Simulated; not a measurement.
## Strain and the gap of InGaAs₂ (ordering on zincblende)

InGaAs₂, ordered on the zincblende lattice (P-4m2) with 4 atoms a cell, relaxed with r2SCAN. The symmetry is P-4m2 (No. 115, tetragonal); a = 4.156 Å, c = 5.914 Å in the conventional setting, 25.53 Å³ an atom. Ga is surrounded by 4 As at 2.48 Å; As is surrounded by 2 Ga at 2.48 Å and 2 In at 2.62 Å; In is surrounded by 4 As at 2.62 Å.

The axes x, y and z are those of this cell:
```
CELL_PARAMETERS angstrom
4.15598 0.00000 0.00000
0.00000 4.15598 0.00000
0.00000 0.00000 5.91352
ATOMIC_POSITIONS crystal
Ga 0.00000 0.00000 0.00000
As 0.00000 0.50000 0.23007
In 0.50000 0.50000 0.50000
As 0.50000 0.00000 0.76993
```

Unstrained: With HSE06 the gap is 0.656 eV and direct, at Γ. Meshes: HSE06 4×4×4. Strains are changes of length per length. After each strain the atoms were relaxed again with r2SCAN within the symmetry that the strain leaves, so tilts or polar shifts that break it weren't tested; points keep the names that they have in the unstrained zone. These are computed values for a spin-unpolarised cell that may be hypothetical; none is a measurement.

Changes of the least gap in eV (an overlap counts as a negative gap):

| strain | volume change (%) | space group | HSE06 |
| --- | --- | --- | --- |
| biaxial +2.76 % in x and y, z held | +5.6 | P-4m2 | -0.339 |

Biaxial +2.76 % in x and y, z held. HSE06: the gap goes from 0.656 to 0.317 eV (-0.339 eV); with HSE06 the top three valence levels at Γ, grouped 2+1 from the top over 138 meV, become 1+2 over 12 meV.

Spin-orbit coupling is left out, which matters wherever the heavy atoms make up the band edges.

The meshes of the hybrids are coarse, so their gaps aren't converged to the digits shown.

The splittings at Γ are without spin-orbit coupling, which regroups them where it is of like size or larger.

Run times: 5 timed runs behind this (inputs of 4 atoms) took 13 s to 2.5 min of wall time each (median 51 s), on 2 to 4 threads of Arm Neoverse N1 or Arm Neoverse V1. For example: r2SCAN relaxation, 51 s on 2 threads; HSE06 single point (2 runs), 2.3 to 2.5 min each on 2 to 4 threads. Launch command of the longest: `dft run input.yaml --threads 4 --pin off --max-ram 3686MiB --backend cpu --events-out ev --progress --plain --runs-dir out`. The times give a sense of scale, and aren't a controlled comparison. The hosts were shared, and the program was a development build.
